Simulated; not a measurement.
Method: DFT PBE, scalar-relativistic, plane waves, PAW. All cells share a 420 eV cutoff and Γ-centred k meshes spaced about 0.3 Å⁻¹ or finer (0.25 for metals, 2π included). No spin polarisation.

These are static total energies at zero pressure.

Compare these two cells of ZnGe₂N₄, each relaxed at this level.

A.

```yaml
crystal:
  lattice:
    - [4.28309, 0.00000, 0.00000]
    - [0.00000, 4.28309, 0.00000]
    - [0.00000, 0.00000, 4.94155]
  atoms:
    - { symbol: Zn, position: [0.00000, 0.00000, 0.00000] }
    - { symbol: Ge, position: [0.00000, 0.50000, 0.50000] }
    - { symbol: Ge, position: [0.50000, 0.00000, 0.50000] }
    - { symbol: N, position: [0.24633, 0.24633, 0.27753] }
    - { symbol: N, position: [0.24633, 0.75367, 0.72247] }
    - { symbol: N, position: [0.75367, 0.75367, 0.27753] }
    - { symbol: N, position: [0.75367, 0.24633, 0.72247] }
```

B.

```yaml
crystal:
  lattice:
    - [0.00000, 4.22064, 4.22064]
    - [4.22064, 0.00000, 4.22064]
    - [4.22064, 4.22064, 0.00000]
  atoms:
    - { symbol: Zn, position: [0.50000, 0.50000, 0.50000] }
    - { symbol: Zn, position: [0.75000, 0.75000, 0.75000] }
    - { symbol: Ge, position: [0.12500, 0.62500, 0.12500] }
    - { symbol: Ge, position: [0.62500, 0.12500, 0.12500] }
    - { symbol: Ge, position: [0.12500, 0.12500, 0.12500] }
    - { symbol: Ge, position: [0.12500, 0.12500, 0.62500] }
    - { symbol: N, position: [0.36385, 0.90844, 0.36385] }
    - { symbol: N, position: [0.36385, 0.36385, 0.90844] }
    - { symbol: N, position: [0.90844, 0.36385, 0.36385] }
    - { symbol: N, position: [0.36385, 0.36385, 0.36385] }
    - { symbol: N, position: [0.88615, 0.88615, 0.88615] }
    - { symbol: N, position: [0.88615, 0.88615, 0.34156] }
    - { symbol: N, position: [0.88615, 0.34156, 0.88615] }
    - { symbol: N, position: [0.34156, 0.88615, 0.88615] }
```

Task: Which is lower in energy, and by how much?

Result: They are level within the accuracy (3 meV/atom apart, with A the lower in these runs). A has space group P-42m (No. 111), 13.0 Å³/atom and no gap on its mesh; B has the spinel type, space group Fd-3m (No. 227), 10.7 Å³/atom and no gap. Counting N atoms around Ge and Zn (those within 1.25 times the shortest such distance or 1.15 times the sum of covalent radii, 1.27 where that leaves under three), A has Zn 4, Ge 4 and B has Zn 4, Ge 6. Even the lower one lies +0.49 eV/atom against the reference forms of the elements (uncorrected), so neither is stable at this level. Both come from trial cells of a structure search, whose lowest cell (P1, 11.7 Å³/atom) lies 204 meV/atom below the lower of the two.

For metals, differences of a few meV/atom aren't resolved. Cells relaxed within their symmetry can be saddle points. Some types were kept out of the candidates beforehand, so the set may lack a known form.

Timing: 3 of the runs behind this (PBE cell relaxation; inputs of 7 to 14 atoms) needed 30 s to 6.6 min of wall time each, on one thread of Intel Xeon 6975P-C (Granite Rapids). Launch command: `dft run input.yaml --threads 1 --pin off --max-ram 2560MiB --backend cpu --events-out ev --progress --plain --runs-dir out`. The hosts were shared with other jobs. The program was a development build.
